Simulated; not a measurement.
Wurtzite GaSb, relaxed with r2SCAN. Space group P6_3mc (No. 186), hexagonal; conventional cell a = 4.324 Å, c = 7.120 Å, 28.82 Å³ an atom. Ga has 4 Sb at 2.65–2.66 Å; Sb has 4 Ga at 2.65–2.66 Å.

```yaml
crystal:
  lattice:
    - [4.32364, 0.00000, 0.00000]
    - [-2.16182, 3.74438, 0.00000]
    - [0.00000, 0.00000, 7.11996]
  atoms:
    - { symbol: Ga, position: [0.33333, 0.66667, 0.00045] }
    - { symbol: Ga, position: [0.66667, 0.33333, 0.50045] }
    - { symbol: Sb, position: [0.33333, 0.66667, 0.37455] }
    - { symbol: Sb, position: [0.66667, 0.33333, 0.87455] }
```

3 runs of the program on this cell differ in the functional (and in the settings that go with it). Levels are in eV from each run's valence top; v1 is the last filled band, c1 the first empty one.

Run A, mean stress +0.2 GPa (compression positive):
```tsv
point	v2	v1	c1	c2
Γ	0.00	0.00	0.70	0.75
M	-2.50	-1.35	1.31	2.30
K	-3.17	-2.94	2.24	4.79
A	-0.81	-0.81	1.41	1.41
```

Run B, mean stress 0.0 GPa (compression positive):
```tsv
point	v2	v1	c1	c2
Γ	0.00	0.00	0.41	0.41
M	-2.41	-1.30	1.01	1.94
K	-3.03	-2.81	1.94	4.27
A	-0.78	-0.78	1.08	1.08
```

Run C, mean stress -2.1 GPa (compression positive):
```tsv
point	v2	v1	c1	c2
Γ	-0.14	0.00	0.00	0.00
M	-2.34	-1.23	0.72	1.53
K	-2.93	-2.70	1.69	3.83
A	-0.74	-0.74	0.66	0.66
```

Q: Match the runs to LDA, r2SCAN, HSE06.

A: A is HSE06, B is r2SCAN, C is LDA. In order of the gap: LDA 0, r2SCAN 0.41, HSE06 0.70 eV.

These are computed values for a spin-unpolarised cell that may be hypothetical; none is a measurement.

Spin-orbit coupling is left out, which matters wherever the heavy atoms make up the band edges.

The program warns that its thresholds are loose for a hybrid's stress.

The meshes of the hybrids are coarse, so their gaps aren't converged to the digits shown.

Run times: 6 timed runs behind this (inputs of 4 atoms) needed 23 s to 6.9 min of wall time each (median 41 s), on 2 threads of Arm Neoverse N1. Among them: LDA single point, 23 s; r2SCAN single point, 48 s; r2SCAN relaxation, 70 s; HSE06 single point, 6.9 min. Launch command: `dft run input.yaml --threads 2 --pin off --max-ram 2211MiB --backend cpu --events-out ev --progress --plain --runs-dir out`. This isn't a like-for-like benchmark. The hosts were shared, so the times are rough. The program was a development build.
